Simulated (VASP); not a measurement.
**NbTe in VASP: convergence with ENAUG**

NbTe:

```xyz
2
Lattice="3.4257 0.0000 0.0000 0.0000 3.4257 0.0000 0.0000 0.0000 3.4257" Properties=species:S:1:pos:R:3 pbc="T T T"
Nb    1.7129    1.7205    1.7210
Te   -0.0116   -0.0128   -0.0133
```

The cell was built by a generator and needn't be a form met in nature.

The cell isn't the ideal one: atoms moved at random, drawn with an rms of 0.02 Å.

- Program: VASP 6.6.1
- Task: single point
- Functional: PBE
- Potentials or basis: VASP PAW PBE potentials, release 64 (Nb_pv, Te)
- Cutoff: 500 eV
- k mesh: 6 × 6 × 6
- Occupations: gaussian, width 0.02 eV
- Spin: no spin polarisation

These are the settings of the first run; the series varies ENAUG, with any setting tied to it.

Hardware: 1 thread of Intel(R) Xeon(R) Platinum 8559C (Emerald Rapids) (shared host).

```
ENAUG  energy less the tightest run, at zero smearing (meV/atom)  SCF cycles  CPU time (s)  peak memory (GiB)
  300                                                      -0.17          15            21               0.15
  400                                                      -0.06          15            30               0.15
  500                                                      -0.06          15            29               0.15
  700                                                       0.00          15            28               0.16
  900                                                       0.01          15            25               0.16
 1200                                                       0.00          15            26               0.16
 1600                                                       0.00          15            20               0.18
```

Against the tightest run, the energy stays within 1 meV/atom from 300 on. The tightest run that finished is the yardstick and may itself not be fully converged.

The run has no spin-orbit coupling, so splittings on Te are missing.
